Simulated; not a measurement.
The calculation used DFT PBE, scalar-relativistic, plane waves, PAW. All cells share a 420 eV cutoff and Γ-centred k meshes spaced at most about 0.3 Å⁻¹ (about 0.25 or finer for metals, 2π included). No spin polarisation in the final relaxations.

These are static total energies at zero pressure. All come from trial cells, and lower structures may exist.

Question: Which of these relaxed structures of SiGe2N is the lowest in energy?
A.

Space group P-4m2 (No. 115). a = 3.768 Å, b = 3.768 Å, c = 4.839 Å, α = 90.00°, β = 90.00°, γ = 90.00°
```tsv
atom	site	symmetry	x	y	z
Si	1c	-4m2	0.5000	0.5000	0.5000
Ge	2g	2mm.	0.0000	0.5000	0.2003
N	1a	-4m2	0.0000	0.0000	0.0000
```

B.

Space group P6/mmm (No. 191). a = 4.937 Å, b = 4.937 Å, c = 3.349 Å, α = 90.00°, β = 90.00°, γ = 120.00°
```csv
atom,site,symmetry,x,y,z
Si,1b,6/mmm,0.0000,0.0000,0.5000
Ge,2c,-6m2,0.6667,0.3333,0.0000
N,1a,6/mmm,0.0000,0.0000,0.0000
```

C.

Space group Pm (No. 6). a = 5.133 Å, b = 3.521 Å, c = 7.984 Å, α = 90.00°, β = 97.34°, γ = 90.00°
| atom | site | symmetry | x | y | z |
| --- | --- | --- | --- | --- | --- |
| Si | 1b | m | 0.4369 | 0.5000 | 0.7782 |
| Si | 1b | m | 0.5172 | 0.5000 | 0.2560 |
| Ge | 1a | m | 0.7681 | 0.0000 | 0.7818 |
| Ge | 1a | m | 0.8083 | 0.0000 | 0.2379 |
| Ge | 1b | m | 0.1852 | 0.5000 | 0.0116 |
| Ge | 1b | m | 0.2447 | 0.5000 | 0.4834 |
| N | 1a | m | 0.9706 | 0.0000 | 0.0253 |
| N | 1a | m | 0.0690 | 0.0000 | 0.4258 |

D.

Space group P-6m2 (No. 187). a = 2.998 Å, b = 2.998 Å, c = 7.516 Å, α = 90.00°, β = 90.00°, γ = 120.00°
| atom | site | symmetry | x | y | z |
| --- | --- | --- | --- | --- | --- |
| Si | 1a | -6m2 | 0.0000 | 0.0000 | 0.0000 |
| Ge | 2i | 3m. | 0.6667 | 0.3333 | 0.6876 |
| N | 1d | -6m2 | 0.3333 | 0.6667 | 0.5000 |

Answer: C. It has space group Pm (No. 6); the next, A, with space group P-4m2 (No. 115), lies 28 meV/atom higher. Counting Ge or Si atoms around N (for each partner element, those within 1.25 times its shortest distance or 1.15 times the sum of covalent radii, where it is the nearest in units of that sum or under 1.3; a slash parts the counts of unlike sites), the lowest has N 3/4 and the next has N 4. Even the lowest lies +0.37 eV/atom against the elements.

Weakly bound directions are ill-defined at this level, which has no dispersion term (P6/mmm), and this can change margins and order among such cells. In P-4m2, P-6m2, P6/mmm an odd number of electrons in the primitive cell allows no gap without spin; a larger cell or a magnetic state could open one. A magnetic state wasn't ruled out in cells without spin, among them P-4m2, P-6m2, P6/mmm. Cells relaxed within their symmetry can be saddle points. The Pm cell of SiGe2N came from shaking the P-4m2 one. Some structure types and database cells were kept out of the candidates from the start, so a known form may be missing.

Cost: 4 of the runs behind this (PBE cell relaxation; inputs of 4 to 8 atoms) took 38 s to 8 min of wall time each, on one thread of Intel Xeon 6975P-C (Granite Rapids). Launch command: `dft run input.yaml --threads 1 --pin off --max-ram 2560MiB --backend cpu --events-out ev --progress --plain --runs-dir out`. The hosts were shared, and the program was a development build.
